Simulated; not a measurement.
The calculation used DFT PBE, scalar-relativistic, plane waves, PAW. All cells share a 420 eV cutoff and Γ-centred k meshes spaced about 0.3 Å⁻¹ or finer (0.25 for metals, 2π included). No spin polarisation.

Relaxed structures of ZrInTe3, with energies over the first row. Coordination counts Te atoms around In and Zr (those within 1.25 times the shortest such distance or 1.15 times the sum of covalent radii, 1.27 where that leaves under three; a plus sign parts nearer from farther groups; the shortest distance is added where it exceeds 1.18 times the sum of covalent radii).

```
#    form                        sites  V (Å³/atom)             coordination  ΔE (meV/atom)
1     R3m  Zr 3a; In 3a; Te 3a, 3a, 3a         34.3               Zr 6, In 4              0
2     R3m  Zr 3a; In 3a; Te 3a, 3a, 3a         31.9             Zr 6, In 3+3              7
3     R-3         Zr 6c; In 6c; Te 18f         34.4               Zr 6, In 3             12
4  P2_1/m  Zr 2e; In 2e; Te 2e, 2e, 2e         30.7             Zr 8, In 1+2             17
5  P4/mbm      Zr 2a; In 2c; Te 2b, 4g         33.3  Zr 6, In 4+4 from 3.3 Å            130
```

A further structure, relaxed alike:

```
Zr In Te
1.0
     7.58901    0.00000    0.00000
    -3.79450    6.57227    0.00000
     0.00000    0.00000    6.82536
Zr In Te
2 2 6
Direct
  0.00000 0.00000 0.50000
  0.00000 0.00000 0.00000
  0.33333 0.66667 0.75000
  0.66667 0.33333 0.25000
  0.17818 0.35636 0.25000
  0.17818 0.82182 0.25000
  0.64363 0.82182 0.25000
  0.82182 0.17818 0.75000
  0.82182 0.64363 0.75000
  0.35636 0.17818 0.75000
```

Q: Place it among the others.

A: It falls between rows 4 and 5, 117 meV/atom above row 1, with space group P6_3/mmc (No. 194) and 34.0 Å³/atom; it is of the hexagonal perovskite (2H) type. Counting Te atoms around In and Zr, this cell has Zr 6, In 12 from 3.8 Å and row 1 has Zr 6, In 4. Zr is surrounded by 6 Te at 2.90 Å and 2 Zr at 3.41 Å; In has 12 Te at 3.80–3.98 Å; around Te lie 2 Zr at 2.90 Å, 2 Te at 3.53 Å and 4 In at 3.80–3.98 Å.

The k mesh leaves some 4 meV/atom of noise in the energy of each metallic cell. No dispersion correction is applied, so the spacing and binding between layers, chains or molecules are poorly described (R3m at 34.3 Å³/atom, R3m at 31.9 Å³/atom, R-3), and this can change margins and order among such cells. These runs have no spin–orbit coupling, which can matter for Te. Trial moments fell under 0.15 μB along the way in R3m, P2_1/m, P6_3/mmc and P4/mbm; another start might hold them. With atoms moved at random, row 1 and row 3 came back. Row 2, row 4, row 5 and the further cell had no clear such test and can be saddle points.

Wall-clock times with 5 to 10 atoms in the input, where recorded: PBE single point (5 runs), 25 to 44 s each; PBE cell relaxation (6 runs), 73 s to 7.5 min each. They ran on one thread of AMD EPYC 9R45 (Zen 5). Launch command: `dft run input.yaml --threads 1 --pin off --max-ram 2560MiB --backend cpu --events-out ev --progress --plain --runs-dir out`. This isn't a like-for-like benchmark. The hosts were shared with other jobs. The program was a development build.
